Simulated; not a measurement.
SiO2 at a changed volume — quadrupolar parameters

The cell is a COD entry, relaxed with PBE at fixed cell and then changed (volume scaled by 0.94, ions relaxed).

```
Si O
1.0
     4.67752    0.00000    0.00000
    -2.33876    4.05085    0.00000
     0.00000    0.00000    5.19631
Si O
3 6
Direct
  0.44717 0.00000 0.83333
  0.00000 0.44717 0.16667
  0.55283 0.55283 0.50000
  0.39673 0.30118 0.74121
  0.30118 0.39673 0.25879
  0.69882 0.09555 0.07454
  0.60327 0.90445 0.59213
  0.90445 0.60327 0.40787
  0.09555 0.69882 0.92546
```

Atoms are numbered from 1 in the order listed; like atoms form one site, named after its first atom.

All values are calculated (DFT, PBE, plane waves and PAW, scalar-relativistic, 420 eV cutoff, Γ-centred 7×7×6 k-points, Fermi–Dirac smearing 0.02 eV), not measured.

C_Q = eQV_zz/h, which is 24.18 MHz for Q = 1 b and V_zz = 10²¹ V/m²; η = (V_xx − V_yy)/V_zz. Directions are in the Cartesian axes of the cell vectors above, for the atom listed; none is given where the gradient is under 0.02 or η is above 0.95.

```json
{"site": "Si", "first atom": "1", "first shell": "4 O at 1.61–1.62 Å", "V_zz (10²¹ V/m²)": "-0.65", "η": "0.33", "direction of V_zz (x, y, z)": "0.00 0.72 -0.69"}
{"site": "O", "first atom": "4", "first shell": "2 Si at 1.61–1.62 Å, angle 131°", "V_zz (10²¹ V/m²)": "8.27", "η": "0.43", "direction of V_zz (x, y, z)": "-0.27 0.76 -0.59"}
```

At O V_zz runs parallel to the line that joins its two neighbours (within 1°).

At this changed cell the PBE pressure is 11 GPa.

The run behind this (9 atoms in its input) took 8.6 s (wall time) on 4 threads of Intel Xeon Platinum 8488C (Sapphire Rapids), with a peak memory of 0.52 GiB. Launch command: `dft run input.yaml --threads 4 --pin off --max-ram 8192MiB --backend cpu --events-out ev --progress --plain --runs-dir out`. The host was shared, so the time is rough. The program was a development build.
